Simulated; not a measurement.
A single-point run of the program (plane waves, PAW) on SiF (chair-type functionalised monolayer), with the lines that name the functional removed. The cell was relaxed with r2SCAN and then strained, so it isn't that functional's minimum.

```xyz
4
Lattice="3.9280 0.0000 0.0000 -1.9640 3.4017 0.0000 0.0000 0.0000 31.2512" Properties=species:S:1:pos:R:3 pbc="T T F"
Si    0.0000    2.2678   10.3540
Si    1.9640    1.1339    9.6460
F     0.0000    2.2678   11.9634
F     1.9640    1.1339    8.0366
```
Periodic in the plane only; c spans the vacuum.

```
scf.n_extra_bands = 5 over 11 filled bands (N_el = 22.0): the run solves 16 bands
Pseudopotential: Si, paw, valence charge 4, recommended cutoff 420 eV
Pseudopotential: F, paw, valence charge 7, recommended cutoff 420 eV
Crystal: 4 atoms, lattice volume = 417.570 Å³
Basis set: ecut = 420 eV, 8277 PW (Γ)
Symmetry: 12 space group operations
Space group: P-3m1 (ITA 164)
k-points: 7 of 36
preconditioner: auto → none  [insulator: Δε(μ)=1.405 eV  ℏωp=7.7 eV]
hybrid outer 1: dexx = +9.120e-3 eV, tail = 1.02e-5 eV
hybrid outer 2: dexx = +3.002e-7 eV, tail = 1.08e-8 eV, Δε = 2.21e-3 eV, ΔF = 1.62e-2 eV/Å
hybrid outer 3: dexx = +1.676e-10 eV, tail = 1.96e-10 eV, Δε = 4.87e-5 eV, ΔF = 3.73e-4 eV/Å
hybrid SCF converged: 3 outer / 13 inner (+4 warm-up)
Free energy (F): -2890.142652 eV
Fermi energy:    -6.946583 eV
--- Per-component energies (eV) ---
  E_band       = -376.034231
  E_kinetic    = 500.326403
  E_local      = -21092.373279
  E_nonlocal   = 193.352744
  E_hartree    = 10250.387729
  E_xc         = -217.233710
  E_vxc        = -238.092335
  E_exx        = -64.646163
  E_paw        = -1415.436953
  E_vpaw       = -110.734848
  E_ewald      = 8955.655090
  E_core_change = -0.178628
--- Forces (eV/Å), atoms counted from 1 ---
  atom   1  Si      0.00000      0.00000      0.08370
  atom   2  Si      0.00000      0.00000    -0.08370
  atom   3  F       0.00000      0.00000    -0.08819
  atom   4  F       0.00000      0.00000      0.08819
--- 2D stress c σ (N/m, compression-positive) ---
        0.189208       0.000000       0.000000
        0.000000       0.189208       0.000000
        0.000000       0.000000       0.000000
  P = ½ c Tr σ = 0.1892 N/m
--- Band table (eV; the first three rows and the last of 7) ---
  k-point 0: bands = […, -13.3958, -13.3958, -13.2679, -13.2679, -6.9466, -6.9466, -5.4486, -2.2993, -2.2993, -1.9523, …]
  k-point 1: bands = […, -13.5450, -13.4431, -13.2790, -13.1588, -8.6215, -7.3911, -4.7832, -2.7867, -1.1815, -0.4987, …]
  k-point 2: bands = […, -13.8483, -13.5328, -13.3065, -12.9071, -10.6978, -8.0045, -4.3639, -2.8742, 0.3217, 0.8729, …]
  k-point 6: bands = […, -13.9717, -13.9539, -13.4723, -12.0647, -12.0647, -9.8576, -1.3780, -1.3780, 0.2376, 0.2901, …]
```

bands.tsv, columns around the gap (it counts bands from 0):
```tsv
# k_distance	band_6	band_7	band_8	band_9	band_10	band_11	band_12	band_13	band_14
# fermi_ev = -6.946583
# [0, 0, 0] at k_distance = 0.000000
# [0.5, 0, 0] at k_distance = 0.923535
# [0.3333333333, 0.3333333333, 0] at k_distance = 1.456737
# levels_relative_to = fermi_ev
0.000	-6.449	-6.321	-6.321	0.000	0.000	1.498	4.647	4.647	4.994
0.924	-6.630	-6.375	-5.686	-4.734	-1.292	2.469	5.084	5.759	9.418
1.457	-7.007	-6.526	-5.118	-5.118	-2.911	5.569	5.569	7.184	7.237
```
In order the rows are Γ, M, K.

Question: Which functional gave these numbers?
A. PBE0
B. r2SCAN0
C. LC-ωPBE
D. HSE06

Answer: D. HSE06. The exchange loop and the term E_exx show exact exchange. With HSE06 the gap is 1.50 eV and direct, at Γ. Among hybrids the size of the gap and of E_exx follows the share and range of exact exchange. The stress of a hybrid is loosely converged here. Within one family of functionals the choice rests on the size of the gap and stress, not on a line of the log.

Command: `dft run input.yaml --threads 4 --pin off --max-ram 5529MiB --backend cpu --events-out ev --progress --plain --runs-dir out`. It took 110 s on 4 threads of Arm Neoverse V1, on a shared host, load about 0.6 per core; peak host memory 4.5 GiB.

(Calculated; spin-unpolarised; the phase may be known or hypothetical.)

The meshes of the hybrids are coarse, so their gaps aren't converged to the digits shown.

For some runs the program warns that the potential is rough where the density is thin, which bears on empty states near the vacuum.
